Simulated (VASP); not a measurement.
# ZnSe (R3m) in VASP: notebook

The runs below take ZnSe through single point, with PBEsol.

Program: VASP 6.6.1. These are calculated values, not measurements. Logs are shortened: lines on timing, memory, paths and dates and some standing lists are left out, and cuts for length are marked.

### 1 Starting point

The structure is trigonal, space group R3m (No. 160). Conventional cell: a = 3.964 Å, b = 3.964 Å, c = 9.952 Å, α = 90.00°, β = 90.00°, γ = 120.00°. Zn (site symmetry 3m) is surrounded by 4 Se at 2.44 to 2.46 Å. Se (site symmetry 3m) is surrounded by 4 Zn at 2.44 to 2.46 Å.

The cell was built by a generator and isn't the measured one.

### 2 Single point, PBEsol

The input, INCAR:

```
SYSTEM = ZnSe
PREC     = Accurate       ! precision mode
ENCUT    = 520            ! plane-wave cutoff, eV
EDIFF    = 1E-6           ! SCF threshold, eV
ISMEAR   = 0              ! smearing method
SIGMA    = 0.01           ! smearing width, eV
LREAL    = .False.        ! projectors in reciprocal space
LASPH    = .True.         ! aspherical terms in the spheres
NELM     = 100            ! most SCF steps
ALGO     = Fast           ! electronic algorithm
ISIF     = 2              ! what is computed and relaxed
LWAVE    = .False.        ! write WAVECAR
LCHARG   = .False.        ! write CHGCAR
GGA      = PS             ! functional
NBANDS   = 16             ! bands
```

The input, KPOINTS:

```
regular mesh
0
Gamma
  9 9 9
  0 0 0
```

The input, POSCAR:

```
ZnSe
1.0
    0.0464510442      2.8497045980      2.8497045980
    2.8497045980      0.0464510442      2.8497045980
    2.8497045980      2.8497045980      0.0464510442
Zn Se
1 1
Direct
    0.0013767438      0.0013767438      0.0013767438
    0.2486232562      0.2486232562      0.2486232562
```

Potentials or basis: VASP PAW PBE potentials, release 64 (Zn, Se).

The run is started by

```bash
> cat potpaw_PBE.64/Zn/POTCAR potpaw_PBE.64/Se/POTCAR > POTCAR
> mpirun -np 1 vasp_std > vasp.out
```

OUTCAR:

```text
SYSTEM = ZnSe
   PREC = Accurate
   ENCUT = 520
   EDIFF = 1E-6
   ISMEAR = 0
   LREAL = .False.
   LASPH = .True.
   NELM = 100
   ISIF = 2
   GGA = PS

 ion  position               nearest neighbor table
   1  0.001  0.001  0.001-   2 2.44   2 2.44   2 2.44   2 2.46
   2  0.249  0.249  0.249-   1 2.44   1 2.44   1 2.44   1 2.46

  LATTYP: Found a trigonal (rhomboedric) cell.
 ALAT       =     4.0303585810
 COS(alpha) =     0.5162317202

  Lattice vectors:

 A1 = (   0.0464510442,   2.8497045980,   2.8497045980)
 A2 = (   2.8497045980,   0.0464510442,   2.8497045980)
 A3 = (   2.8497045980,   2.8497045980,   0.0464510442)

Analysis of symmetry for initial positions (statically):
=====================================================================
 Subroutine PRICEL returns:
 Original cell was already a primitive cell.

 Routine SETGRP: Setting up the symmetry group for a
 trigonal (rhombohedral) supercell.

 Subroutine GETGRP returns: Found  6 space group operations
 (whereof  6 operations were pure point group operations)
 out of a pool of 12 trial point group operations.

The static configuration has the point symmetry C_3v.

Analysis of symmetry for dynamics (positions and initial velocities):
=====================================================================
 Subroutine PRICEL returns:
 Original cell was already a primitive cell.

 Routine SETGRP: Setting up the symmetry group for a
 trigonal (rhombohedral) supercell.

 Subroutine GETGRP returns: Found  6 space group operations
 (whereof  6 operations were pure point group operations)
 out of a pool of 12 trial point group operations.

The dynamic configuration has the point symmetry C_3v.

 Subroutine INISYM returns: Found  6 space group operations
 (whereof  6 operations are pure point group operations),
 and found     1 'primitive' translations

----------------------------------------------------------------------------------------

                                     Primitive cell

  volume of cell :      45.1523

  direct lattice vectors                    reciprocal lattice vectors
     0.046451044  2.849704598  2.849704598    -0.179806115  0.176922230  0.176922230
     2.849704598  0.046451044  2.849704598     0.176922230 -0.179806115  0.176922230
     2.849704598  2.849704598  0.046451044     0.176922230  0.176922230 -0.179806115

  length of vectors
     4.030358581  4.030358581  4.030358581     0.308112300  0.308112300  0.308112300

  position of ions in fractional coordinates (direct lattice)
     0.001376744  0.001376744  0.001376744
     0.248623256  0.248623256  0.248623256

  ion indices of the primitive-cell ions
   primitive index   ion index
                 1           1
                 2           2

----------------------------------------------------------------------------------------

 KPOINTS: regular mesh

Automatic generation of k-mesh.
 Grid dimensions read from file:
 generate k-points for:    9    9    9

 Generating k-lattice:

  Cartesian coordinates                     Fractional coordinates (reciprocal lattice)
    -0.019978457  0.019658026  0.019658026     0.111111111  0.000000000 -0.000000000
     0.019658026 -0.019978457  0.019658026     0.000000000  0.111111111 -0.000000000
     0.019658026  0.019658026 -0.019978457     0.000000000  0.000000000  0.111111111

  Length of vectors
     0.034234700  0.034234700  0.034234700

  Shift w.r.t. Gamma in fractional coordinates (k-lattice)
     0.000000000  0.000000000  0.000000000

 Subroutine IBZKPT returns following result:
 ===========================================

 Found     85 irreducible k-points:

 Following reciprocal coordinates:
            Coordinates               Weight
  0.000000  0.000000  0.000000      1.000000
  0.111111  0.000000 -0.000000      6.000000
  0.222222  0.000000  0.000000      6.000000
  0.333333 -0.000000  0.000000      6.000000
  0.444444  0.000000  0.000000      6.000000
  0.111111  0.111111 -0.000000      6.000000
[... 16 lines left out ...]
 -0.333333  0.333333  0.000000      6.000000
  0.444444  0.444444 -0.000000      6.000000
 [... further k-points ...]
   k-points           NKPTS =     85   k-points in BZ     NKDIM =     85   number of bands    NBANDS=     16
   number of dos      NEDOS =    301   number of ions     NIONS =      2
   total plane-waves  NPLWV =  27000
   dimension x,y,z NGX =    30 NGY =   30 NGZ =   30
   dimension x,y,z NGXF=    60 NGYF=   60 NGZF=   60
   ions per type =               1   1
   NGX,Y,Z   is equivalent  to a cutoff of  12.37, 12.37, 12.37 a.u.
   NGXF,Y,Z  is equivalent  to a cutoff of  24.75, 24.75, 24.75 a.u.
 SYSTEM =  ZnSe
   PREC   = accura    normal or accurate (medium, high low for compatibility)
   ISTART =      0    job   : 0-new  1-cont  2-samecut
   ICHARG =      2    charge: 1-file 2-atom 10-const
   ISPIN  =      1    spin polarized calculation?
   LNONCOLLINEAR =      F non collinear calculations
   LSORBIT =      F    spin-orbit coupling
   LASPH  =      T    aspherical Exc in radial PAW
   ENCUT  =  520.0 eV  38.22 Ry    6.18 a.u.   7.49  7.49  7.49*2*pi/ulx,y,z
   NELM   =    100;   NELMIN=  2; NELMDL= -5     # of ELM steps
   EDIFF  = 0.1E-05   stopping-criterion for ELM
   LREAL  =      F    real-space projection
   EDIFFG = 0.1E-04   stopping-criterion for IOM
   NSW    =      0    number of steps for IOM
   IBRION =     -1    ionic relax: 0-MD 1-quasi-New 2-CG
   NFREE  =      0    steps in history (QN), initial steepest desc. (CG)
   ISIF   =      2    stress and relaxation
   ISYM   =      2    0-nonsym 1-usesym 2-fastsym
   POTIM  = 0.5000    time-step for ionic-motion
   TEBEG  =    0.0;   TEEND  =   0.0 temperature during run
   PSTRESS=    0.0 pullay stress
   NELECT =      18.0000    total number of electrons
   NUPDOWN=      -1.0000    fix difference up-down
   EMIN   =  10.00;   EMAX   =-10.00  energy-range for DOS
   EFERMI =   0.00;   METHOD = LEGACY
   ISMEAR =     0;   SIGMA  =   0.01  broadening in eV -4-tet -1-fermi 0-gaus
   EFERMI_NEDOS =   21; number of points for ismear=-14 and -15
   IALGO  =     68    algorithm
   IMIX   =      4    mixing-type and parameters
     AMIX     =   0.40;   BMIX     =  1.00
     AMIX_MAG =   1.60;   BMIX_MAG =  1.00
  volume/ion in A,a.u.               =      22.58       152.35
  Fermi-wavevector in a.u.,A,eV,Ry     =   1.204867  2.276868 19.751634  1.451704
  Thomas-Fermi vector in A             =   2.340580
   LORBIT       =      0    0 simple, 1 ext, 2 COOP (PROOUT), +10 PAW based schemes
   GGA     = PS    functional components
   LHFCALC =     F    Hartree Fock is set to
   AEXX    =    0.0000 exact exchange contribution
   IVDW    =     0    specifies the selected vdW correction
   LEPSILON=     F    determine dielectric tensor
   LRPA    =     F    only Hartree local field effects (RPA)
 non-spin polarized calculation
 RMM-DIIS sequential band-by-band and
 Gauss-broadening in eV      SIGMA  =   0.01
  energy-cutoff  :      520.00
  volume of cell :       45.15
 maximum number of plane-waves:      1249
 NGX is ok and might be reduce to    30
   NGX = 15   NGY = 15   NGZ = 15

 number of electron      17.9999996 magnetization

 Free energy of the ion-electron system (eV)
  ---------------------------------------------------
  ext. energy  EPLUGINS =         0.00000000
  ---------------------------------------------------
  free energy    TOTEN  =        -6.76900608 eV

  energy without entropy =       -6.76900608  energy(sigma->0) =       -6.76900608

 E-fermi :   1.6927     XC(G=0):  -9.5632

 val. band max:        1.6067108632   @ k =   0.0000   0.0000   0.0000
 cond. band min:       2.7494368688   @ k =   0.0000   0.0000   0.0000
 fundamental gap:      1.1427260056
 Fermi energy:         1.6927473596

 k-point     1 :       0.0000    0.0000    0.0000
  band No.  band energies     occupation
      1     -11.7800      2.00000
      2      -5.0368      2.00000
      3      -5.0250      2.00000
      4      -5.0250      2.00000
      5      -4.6509      2.00000
      6      -4.6509      2.00000
[... 8 lines left out ...]
     15      13.0041      0.00000
     16      13.0041      0.00000

 k-point     2 :       0.1111    0.0000   -0.0000
  band No.  band energies     occupation
      1     -11.6966      2.00000
      2      -5.0271      2.00000
      3      -5.0178      2.00000
      4      -5.0124      2.00000
      5      -4.6527      2.00000
      6      -4.6519      2.00000
[... 8 lines left out ...]
     15      12.2359      0.00000
     16      12.3031      0.00000

 k-point     3 :       0.2222    0.0000    0.0000
  band No.  band energies     occupation
      1     -11.4721      2.00000
      2      -4.9968      2.00000
      3      -4.9830      2.00000
      4      -4.9829      2.00000
      5      -4.6538      2.00000
      6      -4.6506      2.00000
[... 8 lines left out ...]
     15      11.9596      0.00000
     16      12.2175      0.00000

 k-point     4 :       0.3333   -0.0000    0.0000
  band No.  band energies     occupation
      1     -11.1888      2.00000
      2      -4.9591      2.00000
      3      -4.9558      2.00000
      4      -4.8630      2.00000
      5      -4.6469      2.00000
      6      -4.6411      2.00000
[... 8 lines left out ...]
     15      12.3776      0.00000
     16      12.7292      0.00000
[... 324 lines left out ...]
 k-point    22 :      -0.4444    0.3333   -0.0000
  band No.  band energies     occupation
      1     -10.7271      2.00000
      2      -4.9552      2.00000
      3      -4.8141      2.00000
      4      -4.7465      2.00000
      5      -4.6237      2.00000
      6      -4.4197      2.00000
[... 8 lines left out ...]
     15      14.1131      0.00000
     16      16.2347      0.00000

 k-point    23 :      -0.3333    0.3333    0.0000
  band No.  band energies     occupation
      1     -10.7498      2.00000
      2      -4.9370      2.00000
      3      -4.8436      2.00000
      4      -4.6933      2.00000
      5      -4.6447      2.00000
      6      -4.4094      2.00000
[... 8 lines left out ...]
     15      12.5923      0.00000
     16      17.0413      0.00000

 k-point    24 :       0.4444    0.4444   -0.0000
  band No.  band energies     occupation
      1     -10.7312      2.00000
      2      -5.0136      2.00000
      3      -4.7835      2.00000
      4      -4.7773      2.00000
      5      -4.6023      2.00000
      6      -4.5155      2.00000
[... 8 lines left out ...]
     15      15.3401      0.00000
     16      16.3767      0.00000

 [... further k-points ...]

------------------------ aborting loop because EDIFF is reached ----------------------------------------

  FORCE on cell =-STRESS in cart. coord.  units (eV):
  Direction    XX          YY          ZZ          XY          YZ          ZX
  --------------------------------------------------------------------------------------
  -------------------------------------------------------------------------------------
  Total       -0.0841987     -0.0841987     -0.0841987     -0.1846276     -0.1846276     -0.1846276
  in kB       -2.9876937     -2.9876937     -2.9876937     -6.5512973     -6.5512973     -6.5512973
  external PRESSURE =      -2.9876937 kB  Pullay stress =       0.0000000 kB

 VOLUME and BASIS-vectors are now :
 -----------------------------------------------------------------------------
  energy-cutoff  :      520.00
  volume of cell :       45.15
      direct lattice vectors                 reciprocal lattice vectors
     0.046451044  2.849704598  2.849704598    -0.179806115  0.176922230  0.176922230
     2.849704598  0.046451044  2.849704598     0.176922230 -0.179806115  0.176922230
     2.849704598  2.849704598  0.046451044     0.176922230  0.176922230 -0.179806115

 POSITION                                       TOTAL-FORCE (eV/Angst)
 -----------------------------------------------------------------------------------
      0.00791      0.00791      0.00791        -0.000921     -0.000921     -0.000921
      1.42855      1.42855      1.42855         0.000921      0.000921      0.000921
 -----------------------------------------------------------------------------------
    total drift:                               -0.000715     -0.000715     -0.000716

  FREE ENERGIE OF THE ION-ELECTRON SYSTEM (eV)
  ---------------------------------------------------
  free  energy   TOTEN  =        -6.7690060848 eV

  energy  without entropy=       -6.7690060848  energy(sigma->0) =       -6.76900608
```

Wall time 42 s (1 thread of Intel Xeon Platinum 8488C (Sapphire Rapids), shared host); peak memory 0.2 GiB.

What came out:

| Item | Value |
| --- | --- |
| Free energy | -6.7690 eV |
| Pressure | -0.3 GPa |
| Band gap on the k mesh | 1.14 eV, direct |

Caveat: the PAW data sets were made with another functional, which shifts forces and pressure a little. PBEsol gaps usually lie below the measured ones, often by a third to a half.

### 3 Single point, PBEsol

The input, INCAR:

```
PREC     = Accurate       # precision mode
ENCUT    = 520            # plane-wave cutoff, eV
EDIFF    = 1E-7           # SCF threshold, eV
ISMEAR   = 0              # smearing method
SIGMA    = 0.01           # smearing width, eV
LREAL    = False          # projectors in reciprocal space
LASPH    = True           # aspherical terms in the spheres
NELM     = 100            # most SCF steps
ALGO     = Normal         # electronic algorithm
ISIF     = 2              # what is computed and relaxed
LWAVE    = False          # write WAVECAR
LCHARG   = False          # write CHGCAR
GGA      = PS             # functional
NBANDS   = 16             # bands
```

The input, KPOINTS:

```
Automatic mesh
0
Gamma
  9 9 9
```

POSCAR is that of step 2.

Potentials or basis: VASP PAW PBE potentials, release 64 (Zn, Se).

The run is started by

```bash
> cat potpaw_PBE.64/Zn/POTCAR potpaw_PBE.64/Se/POTCAR > POTCAR
> mpirun -np 1 vasp_std > vasp.out
```

Wall time 43 s (1 thread of Intel Xeon Platinum 8488C (Sapphire Rapids), shared host); peak memory 0.21 GiB.

It converged, with:

* Free energy: -6.7690 eV
* Pressure: -0.4 GPa
* Band gap on the k mesh: 1.14 eV, direct

Stress tensor (GPa, compression positive):
```
-0.39 -0.66 -0.66
-0.66 -0.39 -0.66
-0.66 -0.66 -0.39
```

Levels at points of the mesh, in eV from the valence-band top:
| k point | band 6 | band 7 | band 8 | band 9 | band 10 | band 11 | band 12 | band 13 |
| --- | --- | --- | --- | --- | --- | --- | --- | --- |
| (0.00, 0.00, 0.00) | -6.26 | -0.15 | 0.00 | 0.00 | 1.14 | 5.50 | 5.78 | 5.78 |

Caveat: the PAW data sets were made with another functional, which shifts forces and pressure a little.
